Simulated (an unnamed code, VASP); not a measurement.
# Cross-check of WC3 (W(110)/C(100) interface) between VASP and the unnamed code

Wanted: the spread between two codes on one cell, functional and k mesh. Of the first pair: The structure shown is the start of the unnamed-code relaxation below; VASP solves that cell, so the two are compared at the walk's first step.

Program: the unnamed code. Level of theory: plane waves, with VASP 6.6.1 beside it; LDA. Results are calculated unless marked as measured.

### Step 1. The starting structure

The cell holds 96 atoms: 24 W and 72 C. Its edges and angles: a = 7.976 Å, b = 7.567 Å, c = 24.830 Å, α = 90.0°, β = 90.0°, γ = 108.4°. Bcc W(110), 3 repeat layers, 8 surface cells, strained +2.88 and -2.40 %; diamond-structure C(100), 4 layers, 9 cells, +0.00 and -0.00 %; outer planes 2.12 A apart above; (so at first; earlier steps may have moved the atoms), displaced by a Gaussian of 0.02 A. Vacuum lies along c.

### Step 2. The unnamed code: relaxation, LDA

The unnamed code runs on its default PAW (the set named soft_2) files.

The two programs are compared at the cell with which this relaxation starts, whose forces are those of its first step.

File input.yaml:

```yaml
crystal:
  lattice:
    - [7.9761, 0.0, 0.0]
    - [-2.39279, 7.1784, 0.0]
    - [0.0, 0.0, 24.82973]
  atoms:
    - { symbol: W, position: [0.25126, 0.74895, 0.2421] }
    - { symbol: W, position: [0.37559, 0.62455, 0.33231] }
    - { symbol: W, position: [0.25112, 0.74788, 0.42179] }
    - { symbol: W, position: [0.62492, 0.87222, 0.24051] }
    - { symbol: W, position: [0.74865, 0.7508, 0.32976] }
    - { symbol: W, position: [0.62387, 0.88003, 0.42123] }
    - { symbol: W, position: [0.12016, 0.37002, 0.24241] }
    - { symbol: W, position: [0.24986, 0.24872, 0.33211] }
    - { symbol: W, position: [0.12699, 0.37564, 0.42097] }
    - { symbol: W, position: [0.49785, 0.49987, 0.24109] }
    - { symbol: W, position: [0.6195, 0.37153, 0.33123] }
    - { symbol: W, position: [0.50181, 0.50386, 0.4214] }
    - { symbol: W, position: [0.87338, 0.62707, 0.24165] }
    - { symbol: W, position: [0.99812, 0.50228, 0.33077] }
    - { symbol: W, position: [0.87698, 0.62725, 0.42022] }
    - { symbol: W, position: [0.00158, 0.00379, 0.24345] }
    - { symbol: W, position: [0.12057, 0.87283, 0.33179] }
    - { symbol: W, position: [0.99952, 0.99613, 0.42264] }
    - { symbol: W, position: [0.3731, 0.12514, 0.2419] }
    - { symbol: W, position: [0.50258, 0.00179, 0.33282] }
    - { symbol: W, position: [0.37428, 0.12903, 0.42134] }
    - { symbol: W, position: [0.75223, 0.2501, 0.24297] }
    - { symbol: W, position: [0.87784, 0.12612, 0.33361] }
    - { symbol: W, position: [0.75139, 0.2509, 0.42259] }
    - { symbol: C, position: [0.22137, 0.54771, 0.5073] }
    - { symbol: C, position: [0.05421, 0.15651, 0.54363] }
    - { symbol: C, position: [0.05033, 0.32084, 0.57712] }
    - { symbol: C, position: [0.21512, 0.38073, 0.61591] }
    - { symbol: C, position: [0.21915, 0.2128, 0.6524] }
    - { symbol: C, position: [0.05166, 0.49712, 0.68574] }
[... 60 atom lines left out ...]
    - { symbol: C, position: [0.38236, 0.43725, 0.57863] }
    - { symbol: C, position: [0.55335, 0.49153, 0.61537] }
    - { symbol: C, position: [0.54925, 0.32676, 0.65059] }
    - { symbol: C, position: [0.38455, 0.6068, 0.68595] }
    - { symbol: C, position: [0.38081, 0.43552, 0.7223] }
    - { symbol: C, position: [0.54941, 0.4913, 0.75996] }
kpoints:
  mp_grid: { grid: [2, 2, 1] }
hamiltonian:
  xc: lda
scf:
  occupations: { method: gaussian, width: 0.025 }
output:
  forces: true
relax:
  f_tol: 0.05
  max_steps: 55
```

Command:

```console
$ dft run input.yaml --threads 4 --pin off --max-ram 8192MiB --backend cpu --events-out ev --progress --plain --runs-dir out
```

Numbers of over 12 decimals in the logs are rounded to 6 here.

Output:

```text
Engine: dft, x86_64-unknown-linux-gnu
Pseudopotentials: kind: paw
Pseudopotential: W, paw, valence charge 14, recommended cutoff 420 eV (normal), W.paw
Pseudopotential: C, paw, valence charge 4, recommended cutoff 420 eV (normal), C.paw
Functional definition: SPW92
  exchange = slater_x
  correlation = pw_c
Crystal: 96 atoms, lattice volume = 1421.642 Å³
Basis set: ecut = 420 eV, 27815 PW (Γ)
Bands: 408, of which v1, the nominal top of the filled ones, is band 312 counted from 1 (311 counted from 0)
Symmetry: 1 space group operations
Space group: P1 (ITA 1), of the structure as read, at distance tolerance 1.1e-4 Å
k-points: 4
Non-local potential: W, projectors of the file, l = 0: 3, l = 1: 2, l = 2: 2, l = 3: 1
Non-local potential: C, projectors of the file, l = 0: 2, l = 1: 2, l = 2: 1
PAW form: soft (Blöchl's): semilocal exchange-correlation on the pseudo side does not see the compensation charge
PAW frozen core: W, regenerated for the run's functional, and the local potential with it (the file was generated under x = pbe(κ = 0.804, μ = 0.219515), c = pbe(β = 0.066725))
PAW frozen core: C, regenerated for the run's functional, and the local potential with it (the file was generated under x = pbe(κ = 0.804, μ = 0.219515), c = pbe(β = 0.066725))
PAW one-centre angular grid: W, 590 points (default); XC on 64 Gauss nodes
PAW one-centre angular grid: C, 110 points (default); XC on 64 Gauss nodes
Initial density: superposition of atomic densities (neutral atoms: chi_scale 0, normalization atom), corrected by the library's trained network
Initial wavefunctions: pseudopotential atomic-orbital guess
Functional: x = slater, c = lda
SCF iter   1: F=—  HF=-260542.950205 eV  |F-HF|=—  |Δ(HF+E_count)|=         —  Δρ=3.09e-2  dr2=3.19e2  ethr=1.77e-3  ⟨swp⟩=9.8  Hψ=7959  notcnv=0  defer=207
preconditioner: auto → LDOS  [metal: Δε(μ)=0.001 eV  Ē_g=9.876 eV  σ=0.025 eV  W_gap=0.03  n_scr=314 (ndim 8)  ℏωp=20.5 eV  f_vac=0.351  D(μ)=39.16/eV (n_scr^D=266)  β→1.0]
SCF iter   2: F=—  HF=-260538.923358 eV  |F-HF|=—  |Δ(HF+E_count)|=    4.03e0  Δρ=2.09e-2  dr2=1.57e1  ethr=1.77e-3  ⟨swp⟩=2.8  Hψ=2312  notcnv=0  defer=348
SCF iter   3: F=—  HF=-260537.766906 eV  |F-HF|=—  |Δ(HF+E_count)|=    1.16e0  Δρ=7.67e-3  dr2=2.69e0  ethr=1.77e-3  ⟨swp⟩=2.2  Hψ=1464  notcnv=0  defer=348
SCF iter   4: F=—  HF=-260537.686660 eV  |F-HF|=—  |Δ(HF+E_count)|=   8.02e-2  Δρ=3.48e-3  dr2=3.12e-1  ethr=4.31e-4  ⟨swp⟩=2.0  Hψ=2191  notcnv=0  defer=344
SCF iter   5: F=—  HF=-260537.671416 eV  |F-HF|=—  |Δ(HF+E_count)|=   1.52e-2  Δρ=2.14e-3  dr2=1.90e-1  ethr=5.00e-5  ⟨swp⟩=3.0  Hψ=2155  notcnv=0  defer=345
SCF iter   6: F=—  HF=-260537.659831 eV  |F-HF|=—  |Δ(HF+E_count)|=   1.16e-2  Δρ=6.73e-4  dr2=3.08e-2  ethr=3.05e-5  ⟨swp⟩=2.2  Hψ=1671  notcnv=0  defer=345
SCF iter   7: F=—  HF=-260537.659975 eV  |F-HF|=—  |Δ(HF+E_count)|=   1.44e-4  Δρ=2.87e-4  dr2=1.27e-2  ethr=4.93e-6  ⟨swp⟩=2.0  Hψ=2130  notcnv=0  defer=345
SCF iter   8: F=—  HF=-260537.659733 eV  |F-HF|=—  |Δ(HF+E_count)|=   2.42e-4  Δρ=1.59e-4  dr2=4.48e-3  ethr=2.03e-6  ⟨swp⟩=2.0  Hψ=1363  notcnv=0  defer=345
SCF iter   9: F=—  HF=-260537.659647 eV  |F-HF|=—  |Δ(HF+E_count)|=   8.55e-5  Δρ=7.73e-5  dr2=3.34e-4  ethr=7.17e-7  ⟨swp⟩=2.0  Hψ=1322  notcnv=0  defer=345
SCF iter  10: F=—  HF=-260537.659659 eV  |F-HF|=—  |Δ(HF+E_count)|=   1.12e-5  Δρ=3.67e-5  dr2=7.42e-5  ethr=5.36e-8  ⟨swp⟩=2.0  Hψ=1926  notcnv=0  defer=345
SCF iter  11: F=-260537.659614 eV  HF=-260537.659659 eV  |F-HF|=4.50e-5  |Δ(HF+E_count)|=   3.53e-7  Δρ=1.92e-5  dr2=4.72e-5  ethr=1.00e-8  ⟨swp⟩=4.0  Hψ=4386  notcnv=0
SCF 1 converged in 11 iterations: F = -260537.659614 eV  dr2 = 4.72e-5
  greatest PAW one-centre occupation: 1.000 electrons in one spin orbital (limit 2), on the W atom at site 0 (counted from 0), in its partial waves of l = 0
relax step   1: F+E_penalty+E_count = -260537.65961395 eV  Δ(F+E_penalty+E_count) = +0.000e0 eV  max|allowed force component| = 3.345e0 eV/Å  Δτ_max = 0.0000 Å  (11 SCF iters, dr2 threshold 6.25e-5 eV, accepted)
Initial density: handed on by an earlier stage of this run
Initial wavefunctions: those handed on with the density
iter 1 solved again at ethr=1.90e-3 eV; its pass at ethr=3.10e-3 eV (dr2=1.19e1 eV) is discarded
SCF iter   1: F=—  HF=-260545.145361 eV  |F-HF|=—  |Δ(HF+E_count)|=         —  Δρ=1.56e-2  dr2=1.19e1  ethr=1.90e-3  ⟨swp⟩=1.5  Hψ=6144  notcnv=0  defer=247
preconditioner: auto → LDOS  [metal: Δε(μ)=0.020 eV  Ē_g=9.790 eV  σ=0.025 eV  W_gap=0.43  n_scr=314 (ndim 8)  ℏωp=20.5 eV  f_vac=0.359  D(μ)=30.45/eV (n_scr^D=186)  β→1.0]
SCF iter   2: F=—  HF=-260545.038494 eV  |F-HF|=—  |Δ(HF+E_count)|=   1.07e-1  Δρ=9.88e-3  dr2=4.46e0  ethr=1.90e-3  ⟨swp⟩=3.8  Hψ=2488  notcnv=0  defer=247
[...]
atom  83  C      0.00150096     0.00047277     0.00089435
  atom  84  C     -0.00694572     0.00299121    -0.00209698
  atom  85  C     -0.01235009    -0.00980846     0.00168265
  atom  86  C      0.00916740    -0.00568974    -0.00862031
  atom  87  C      0.00482846    -0.01834576    -0.01141430
  atom  88  C     -0.00320478     0.00706388    -0.00352253
  atom  89  C      0.00483367    -0.00210620    -0.00776380
  atom  90  C     -0.00588253    -0.00030266    -0.00898280
  atom  91  C     -0.00087855     0.00762787     0.00520188
  atom  92  C     -0.00314489    -0.00618624     0.00299732
  atom  93  C      0.00159127    -0.00633700     0.00539290
  atom  94  C      0.00648716    -0.00325466     0.00576935
  atom  95  C     -0.00389586    -0.04319393     0.00544027
  atom  96  C     -0.00868276    -0.01041716    -0.00369260
  max |Σ_I F_I| component: 1.37e-3 eV/Å
--- Relaxed structure (15 steps of the walk, 14 accepted, 0 SCFs on fresh bases) ---
  F+E_penalty+E_count = -260555.41129460 eV   max|allowed force component| = 4.461e-2 eV/Å
  atoms:
    - { symbol: W, position: [0.249734, 0.731371, 0.264168] }
    - { symbol: W, position: [0.373322, 0.604428, 0.347264] }
    - { symbol: W, position: [0.237973, 0.728945, 0.433993] }
    - { symbol: W, position: [0.623033, 0.856559, 0.264032] }
    - { symbol: W, position: [0.747760, 0.731351, 0.347286] }
    - { symbol: W, position: [0.601967, 0.852347, 0.436558] }
    - { symbol: W, position: [0.121769, 0.355031, 0.263929] }
    - { symbol: W, position: [0.250774, 0.229897, 0.349750] }
    - { symbol: W, position: [0.140015, 0.360887, 0.438519] }
    - { symbol: W, position: [0.500141, 0.479697, 0.264164] }
    - { symbol: W, position: [0.625711, 0.352958, 0.347333] }
    - { symbol: W, position: [0.516200, 0.480767, 0.435094] }
    - { symbol: W, position: [0.871800, 0.603579, 0.263457] }
    - { symbol: W, position: [1.000440, 0.478624, 0.346484] }
    - { symbol: W, position: [0.878630, 0.604398, 0.433581] }
    - { symbol: W, position: [-0.00162142, -0.019937, 0.263984] }
    - { symbol: W, position: [0.119787, 0.856342, 0.346825] }
    - { symbol: W, position: [0.981061, 0.973145, 0.439326] }
    - { symbol: W, position: [0.371337, 0.105383, 0.263957] }
    - { symbol: W, position: [0.496540, -0.017536, 0.348175] }
    - { symbol: W, position: [0.363765, 0.100234, 0.440347] }
    - { symbol: W, position: [0.750238, 0.229870, 0.263511] }
    - { symbol: W, position: [0.871272, 0.104779, 0.349829] }
    - { symbol: W, position: [0.762646, 0.236025, 0.439310] }
    - { symbol: C, position: [0.216587, 0.553138, 0.503752] }
    - { symbol: C, position: [0.052409, 0.167369, 0.537774] }
    - { symbol: C, position: [0.051664, 0.332673, 0.575317] }
    - { symbol: C, position: [0.216246, 0.386871, 0.610576] }
    - { symbol: C, position: [0.219195, 0.221494, 0.647658] }
    - { symbol: C, position: [0.051477, 0.508243, 0.683032] }
    - { symbol: C, position: [0.052315, 0.330612, 0.721748] }
    - { symbol: C, position: [0.219374, 0.421570, 0.749013] }
    - { symbol: C, position: [0.220161, 0.219966, 0.503245] }
    - { symbol: C, position: [0.053916, 0.834958, 0.537364] }
    - { symbol: C, position: [0.053051, 1.001869, 0.574061] }
    - { symbol: C, position: [0.220993, 0.057713, 0.609744] }
    - { symbol: C, position: [0.222933, 0.889370, 0.642735] }
    - { symbol: C, position: [0.053508, 0.159824, 0.683882] }
    - { symbol: C, position: [0.053770, 0.985488, 0.716270] }
    - { symbol: C, position: [0.221887, -0.021421, 0.743320] }
    - { symbol: C, position: [0.223671, 0.892312, 0.503403] }
    - { symbol: C, position: [0.050275, 0.497188, 0.537679] }
    - { symbol: C, position: [0.052004, 0.665289, 0.573101] }
    - { symbol: C, position: [0.218956, 0.721929, 0.607790] }
    - { symbol: C, position: [0.213279, 0.554991, 0.644796] }
    - { symbol: C, position: [0.053075, 0.833442, 0.674417] }
    - { symbol: C, position: [0.052173, 0.680866, 0.715897] }
    - { symbol: C, position: [0.221086, 0.795082, 0.742936] }
[...]
- { symbol: C, position: [0.551848, 0.664739, 0.503104] }
    - { symbol: C, position: [0.384141, 0.274721, 0.538552] }
    - { symbol: C, position: [0.383413, 0.442730, 0.574536] }
    - { symbol: C, position: [0.549404, 0.497985, 0.609386] }
    - { symbol: C, position: [0.552009, 0.334485, 0.647667] }
    - { symbol: C, position: [0.374317, 0.612148, 0.678340] }
    - { symbol: C, position: [0.379397, 0.449291, 0.718607] }
    - { symbol: C, position: [0.549158, 0.576973, 0.743351] }
```

The job ended after 11 min (4 threads of Intel Xeon Platinum 8488C (Sapphire Rapids), shared host; peak memory 6.4 GiB).

### Step 3. VASP: single point, LDA, start cell, pair 1

The same cell, functional (in two slightly different forms), mesh and smearing now go to VASP, with its own data sets.

Lines of VASP's logs that name or quote its potential files are left out.

File INCAR:

```
SYSTEM = WC3
PREC = Accurate
ENCUT = 520
EDIFF = 1E-06
NELM = 120
ISMEAR = 0
SIGMA = 0.025
LREAL = Auto
ALGO = Normal
GGA = PW92
NBANDS = 288
LASPH = .TRUE.
LORBIT = 11
LWAVE = .FALSE.
LCHARG = .FALSE.
ISIF = 2
GGA_COMPAT = .FALSE.
KPAR = 4
```

File POSCAR:

```
WC3
1.0
    7.9761000000      0.0000000000      0.0000000000
   -2.3927900000      7.1784000000      0.0000000000
    0.0000000000      0.0000000000     24.8297300000
W C
24 72
Direct
    0.2512622097      0.7489551989      0.2421009008
    0.3755879550      0.6245542182      0.3323113058
    0.2511159407      0.7478825365      0.4217887186
    0.6249200250      0.8722138638      0.2405100660
    0.7486481478      0.7507940488      0.3297619426
    0.6238668689      0.8800289758      0.4212289058
    0.1201585110      0.3700267469      0.2424110129
    0.2498628209      0.2487183774      0.3321099343
    0.1269955965      0.3756408113      0.4209711503
    0.4978491996      0.4998746239      0.2410900159
    0.6195002927      0.3715312604      0.3312319546
    0.5018152098      0.5038587986      0.4213980579
    0.8733792701      0.6270756715      0.2416498287
    0.9981271102      0.5022846317      0.3307688001
    0.8769816988      0.6272567703      0.4202180209
    0.0015755355      0.0037891452      0.2434500899
    0.1205716167      0.8728268138      0.3317917674
    0.9995139695      0.9961272707      0.4226385063
    0.3730936275      0.1251393068      0.2418995293
    0.5025722657      0.0017831272      0.3328187620
    0.3742846809      0.1290259668      0.4213416739
    0.7522261296      0.2500975148      0.2429708257
    0.8778432323      0.1261144545      0.3336081383
    0.7513902982      0.2509054943      0.4225901772
    0.2213689885      0.5477125822      0.5072991128
    0.0542117620      0.1565112003      0.5436305590
    0.0503249447      0.3208375125      0.5771186396
    0.2151171867      0.3807255099      0.6159108456
    0.2191544579      0.2128050819      0.6523993616
    0.0516536940      0.4971163490      0.6857384273
[... 60 atom lines left out ...]
    0.3823625950      0.4372562131      0.5786289259
    0.5533441680      0.4915301460      0.6153711700
    0.5492488057      0.3267580519      0.6505910455
    0.3845564372      0.6068065307      0.6859518811
    0.3808121319      0.4355148780      0.7222994370
    0.5494115863      0.4912933244      0.7599599351
```

File KPOINTS:

```
Automatic mesh
0
Gamma
2 2 1
0 0 0
```

Potentials, in the order of the species: W and C (LDA family, release 64).

Command:

```console
$ mpirun -np 8 vasp_std
```

Output:

```text
[banner, memory and clock lines left out]
running    8 mpi-ranks, on    1 nodes
[...]
|                                                                             |
|           W    W    AA    RRRRR   N    N  II  N    N   GGGG   !!!           |
|           W    W   A  A   R    R  NN   N  II  NN   N  G    G  !!!           |
|           W    W  A    A  R    R  N N  N  II  N N  N  G       !!!           |
|           W WW W  AAAAAA  RRRRR   N  N N  II  N  N N  G  GGG   !            |
|           WW  WW  A    A  R   R   N   NN  II  N   NN  G    G                |
|           W    W  A    A  R    R  N    N  II  N    N   GGGG   !!!           |
|                                                                             |
|     For optimal performance we recommend to set                             |
|       NCORE = 2 up to number-of-cores-per-socket                            |
|     NCORE specifies how many cores store one orbital (NPAR=cpu/NCORE).      |
|     This setting can greatly improve the performance of VASP for DFT.       |
[...]
|                                                                             |
|     You enforced a specific xc type in the INCAR file but a different       |
|     [... a line on the potential file left out ...]
|     I HOPE YOU KNOW WHAT YOU ARE DOING!                                     |
|                                                                             |

 LDA part: xc-table for (Slater(with rela. corr.)+PW92), standard interpolation
 POSCAR, INCAR and KPOINTS ok, starting setup
[...]
entering main loop
       N       E                     dE             d eps       ncg     rms          rms(c)
DAV:   1     0.237728105490E+04    0.23773E+04   -0.19858E+05  2336   0.133E+03
DAV:   2    -0.730182964477E+03   -0.31075E+04   -0.29065E+04  2952   0.315E+02
DAV:   3    -0.104606786471E+04   -0.31588E+03   -0.30634E+03  2832   0.951E+01
DAV:   4    -0.106098355469E+04   -0.14916E+02   -0.14742E+02  3240   0.206E+01
[...]
DAV:  42    -0.996314848717E+03   -0.10318E-05   -0.50349E-08  1304   0.357E-04    0.465E-04
DAV:  43    -0.996314849769E+03   -0.10522E-05   -0.50683E-08  1328   0.340E-04    0.246E-04
DAV:  44    -0.996314850137E+03   -0.36798E-06   -0.28894E-08  1304   0.289E-04
   1 F= -.99631485E+03 E0= -.99630923E+03  d E =-.112322E-01
```

From OUTCAR (step 3):

```text
  FREE ENERGIE OF THE ION-ELECTRON SYSTEM (eV)
  ---------------------------------------------------
  free  energy   TOTEN  =      -996.3148501370 eV

  energy  without entropy=     -996.3036179633  energy(sigma->0) =     -996.30923405
```

[end of part 1 of 2]

[Lines on the potential files, build, host, timing and source positions are cut from VASP's logs without a mark.]

[Logs are printed without paths, hosts, clocks, repeated set-up lines and the standing remarks that a program may print on its own settings, such as how far it seeks lower states.]

[Hosts, paths, dates, database ids (printed as entryN), source tags and the programs' standing remarks are cut or masked in the printed files.]

[VASP runs that did not converge can be left out without a line of their own.]
